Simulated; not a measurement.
# CsBiF6 (element-swapped structure): how the settings move a relaxation

How sensitive is a relaxation of CsBiF6 (element-swapped structure) to its settings? A reference run comes first, then four runs with altered input.

Method: reference: DFT r2SCAN, plane waves, PAW, scalar-relativistic, no spin polarisation.

### Step 1. The structure to begin with

Symmetry: R-3, No. 148, trigonal system. The conventional cell has a = 7.768 Å, b = 7.768 Å, c = 7.946 Å, α = 90.00°, β = 90.00°, γ = 120.00°. Bi (site symmetry -3) is surrounded by 6 F at 1.91 Å. Cs (site symmetry -3) has 12 F at 2.94 to 3.34 Å as nearest neighbours. Around F (site symmetry 1) lie 1 Bi at 1.91 Å.

As a file:

```xyz
8
Lattice="3.8838 2.2423 2.6486 -3.8838 2.2423 2.6486 0.0000 -4.4846 2.6486" Properties=species:S:1:pos:R:3 pbc="T T T"
Bi    0.0000    0.0000    0.0000
Cs    0.0000    0.0000    3.9729
F    -0.2835    2.9127    4.2590
F    -2.3808   -1.7019    4.2590
F     2.6643   -1.2108    4.2590
F     0.2835   -2.9127    3.6869
F     2.3808    1.7019    3.6869
F    -2.6643    1.2108    3.6869
```

### Step 2. Baseline

Contents of input.yaml:

```yaml
crystal:
  lattice:
    - [3.883773, 2.242295, 2.64861]
    - [-3.883773, 2.242295, 2.64861]
    - [0.0, -4.4846, 2.64861]
  atoms:
    - { symbol: Bi, position: [0.0, 0.0, 0.0] }
    - { symbol: Cs, position: [0.5, 0.5, 0.5] }
    - { symbol: F, position: [0.716, 0.789, 0.103] }
    - { symbol: F, position: [0.103, 0.716, 0.789] }
    - { symbol: F, position: [0.789, 0.103, 0.716] }
    - { symbol: F, position: [0.284, 0.211, 0.897] }
    - { symbol: F, position: [0.897, 0.284, 0.211] }
    - { symbol: F, position: [0.211, 0.897, 0.284] }
  symmetry: { tolerance: 0.0003 }
kpoints:
  mp_grid: { grid: [4, 4, 4], shift: [0, 0, 0] }
magnetization:
  spin_polarized: false
scf:
  occupations: { method: fermi_dirac }
hamiltonian:
  pseudopotentials: { kind: paw }
  xc: r2scan
basis:
  ecutwfc: 500
output:
  forces: true
  stress: true
  eigenvalues: true
  write_density: true
  write_potential: true
  elf: true
  volumetric_format: npy
relax:
  max_steps: 40
  cell: {}
```

On the command line:

```console
> dft run input.yaml --threads 1 --pin off --max-ram 2560MiB --backend cpu --events-out ev --progress --plain --runs-dir out
```

The log of the run, shortened:

```text
Warning: crystal.lattice misses the space group found at crystal.symmetry.tolerance 3.0e-4 in a digit that the deck types, which is why this is a warning: making the lattice exact moves one of its numbers by a whole unit of that number's last typed decimal, or more. The operation that it [...]
Warning: RAYON_NUM_THREADS=1 ignored (pool sized by the plan → 1); use --threads N
[...]
Pseudopotentials: kind: paw
Pseudopotential: Bi, paw, valence charge 15, recommended cutoff 500 eV (meta_gga), Bi.paw
Pseudopotential: Cs, paw, valence charge 9, recommended cutoff 500 eV (meta_gga), Cs.paw
Pseudopotential: F, paw, valence charge 7, recommended cutoff 500 eV (meta_gga), F.paw
Functional definition: r2SCAN
[...]
Crystal: 8 atoms, lattice volume = 138.394 Å³
[...]
  cell:  # Å, volume = 150.1015 Å³
    - [3.9857526344128473, 2.3011736400564087, 2.727558303657898]
    - [-3.9857526344128473, 2.3011736400564087, 2.727558303657898]
    - [-1.2334952780679746e-18, -4.602352429146779, 2.7275539595394473]
  atoms:
    - { symbol: Bi, position: [-1.8777498510444884e-19, -2.2267023849927184e-19, 2.0577185665875037e-19] }
    - { symbol: Cs, position: [0.4999999999999999, 0.4999999999999999, 0.49999999999999994] }
    - { symbol: F, position: [0.6816354866452877, 0.8046682200429478, 0.07752740730866031] }
    - { symbol: F, position: [0.07752740730866003, 0.6816354866452875, 0.8046682200429476] }
    - { symbol: F, position: [0.8046682200429477, 0.07752740730866015, 0.6816354866452876] }
    - { symbol: F, position: [0.3183645133547124, 0.19533177995705236, 0.9224725926913397] }
    - { symbol: F, position: [0.9224725926913397, 0.3183645133547122, 0.1953317799570522] }
    - { symbol: F, position: [0.19533177995705242, 0.9224725926913399, 0.31836451335471233] }
```

It took 59 s on 1 thread of Intel Xeon 6975P-C (Granite Rapids), shared host; peak memory 0.79 GiB.

### Step 3. Variant: occupations.method tetrahedron_uncorrected, preconditioner none

input.yaml, as its differences from that of step 2:

```diff
@@ -20,3 +20,4 @@
 scf:
-  occupations: { method: fermi_dirac }
+  occupations: { method: tetrahedron_uncorrected }
+  mixing: { preconditioner: none }
 hamiltonian:
@@ -30,6 +31,2 @@
   eigenvalues: true
-  write_density: true
-  write_potential: true
-  elf: true
-  volumetric_format: npy
 relax:
```

On the command line:

```console
> dft run input.yaml --threads 1 --pin off --max-ram 2560MiB --backend cpu --events-out ev --progress --plain --runs-dir out
```

The log of the run, shortened:

```text
Warning: relax: with tetrahedron occupations the Hellmann–Feynman forces and the energy need not agree along the walk (scf.occupations.method in the input reference, under Limitations); prefer a smearing scheme for the relaxation and re-run the relaxed geometry with tetrahedron [...]
Warning: crystal.lattice misses the space group found at crystal.symmetry.tolerance 3.0e-4 in a digit that the deck types, which is why this is a warning: making the lattice exact moves one of its numbers by a whole unit of that number's last typed decimal, or more. The operation that it [...]
Warning: RAYON_NUM_THREADS=1 ignored (pool sized by the plan → 1); use --threads N
[...]
    - [-3.985763608039598, 2.30117997570931, 2.72751612139717]
    - [2.3526415828928363e-18, -4.602365100372951, 2.727511777266759]
  atoms:
    - { symbol: Bi, position: [-9.56262596584159e-20, -4.6772904905663655e-20, 6.540844494279769e-19] }
    - { symbol: Cs, position: [0.5, 0.5, 0.5] }
    - { symbol: F, position: [0.6816287380679263, 0.8046734834900687, 0.07752191792752716] }
    - { symbol: F, position: [0.07752191792752727, 0.6816287380679265, 0.8046734834900687] }
    - { symbol: F, position: [0.8046734834900688, 0.07752191792752733, 0.6816287380679262] }
    - { symbol: F, position: [0.31837126193207366, 0.19532651650993132, 0.922478082072473] }
    - { symbol: F, position: [0.9224780820724727, 0.3183712619320736, 0.19532651650993132] }
    - { symbol: F, position: [0.1953265165099316, 0.9224780820724728, 0.31837126193207366] }
```

It took 57 s on 1 thread of Intel Xeon 6975P-C (Granite Rapids), shared host; peak memory 0.78 GiB.

Changing the smearing and mixing hardly moves the energy: 0.0 meV/atom.

(Part 1 of 4 ends here.)
